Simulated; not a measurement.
Level of theory: DFT PBE, scalar-relativistic, plane waves, PAW. All cells share a 420 eV cutoff and Γ-centred k meshes spaced at most about 0.3 Å⁻¹ (about 0.25 or finer for metals, 2π included). Spin is collinear in cells that carry moments; the others ran without spin or lost their moments.

All energies are static (0 K, no zero-point motion).

Question: Order these relaxed structures of InIrC4N4 by energy, lowest first, with the energy over the lowest of them.
1.
(no moments)
```xyz
10
Lattice="-1.6724 4.6670 5.3239 1.6724 -4.6670 5.3239 1.6724 4.6670 -5.3239" Properties=species:S:1:pos:R:3 pbc="T T T"
In    0.0000    0.0000    5.3239
Ir    0.0000    0.0000    0.0000
C     0.0000    7.3903    0.0000
C     0.0000    1.9437    0.0000
C     0.0000    0.0000    1.9851
C     0.0000    0.0000    8.6627
N     0.0000    6.1951    0.0000
N     0.0000    3.1390    0.0000
N     0.0000    0.0000    3.1558
N     0.0000    0.0000    7.4920
```

2.
(no moments)
```xyz
10
Lattice="7.4508 0.0000 0.0000 0.0000 7.4508 0.0000 0.0000 0.0000 3.2853" Properties=species:S:1:pos:R:3 pbc="T T T"
In    3.7254    3.7254    0.0000
Ir    0.0000    0.0000    0.0000
C     1.3961    6.0547    0.0000
C     6.0547    1.3961    0.0000
C     1.3961    1.3961    0.0000
C     6.0547    6.0547    0.0000
N     2.2257    5.2250    0.0000
N     5.2250    2.2257    0.0000
N     2.2257    2.2257    0.0000
N     5.2250    5.2250    0.0000
```

3.
(parallel moments up to 0.5 μB)
```xyz
10
Lattice="6.0221 0.0000 0.0000 0.0000 6.0221 0.0000 0.0000 0.0000 6.0221" Properties=species:S:1:pos:R:3 pbc="T T T"
In    3.0111    3.0111    3.0111
Ir    0.0000    0.0000    0.0000
C     1.1273    1.1273    1.1273
C     1.1273    4.8948    4.8948
C     4.8948    1.1273    4.8948
C     4.8948    4.8948    1.1273
N     1.8110    1.8110    1.8110
N     1.8110    4.2111    4.2111
N     4.2111    1.8110    4.2111
N     4.2111    4.2111    1.8110
```

Answer: 1 (0 meV/atom), 2 (127 meV/atom), 3 (291 meV/atom). Forms: cell 1 Immm; cell 2 P4/mmm; cell 3 P-43m. Origin: cell 1, invented, then shaken at random and relaxed again; cell 2 and cell 3, invented. Shaken at random and relaxed again, cell 2 falls into cell 1, 127 meV/atom lower, so it is a saddle point or a shallow minimum. Even the lowest of the cells shown lies +0.24 eV/atom against the elements.

Spin–orbit coupling, which can matter for Ir, is left out. Another magnetic order may lie lower. Cells without such a test can be saddle points. Some candidate types were left out of the draw beforehand, so a known form may be missing.
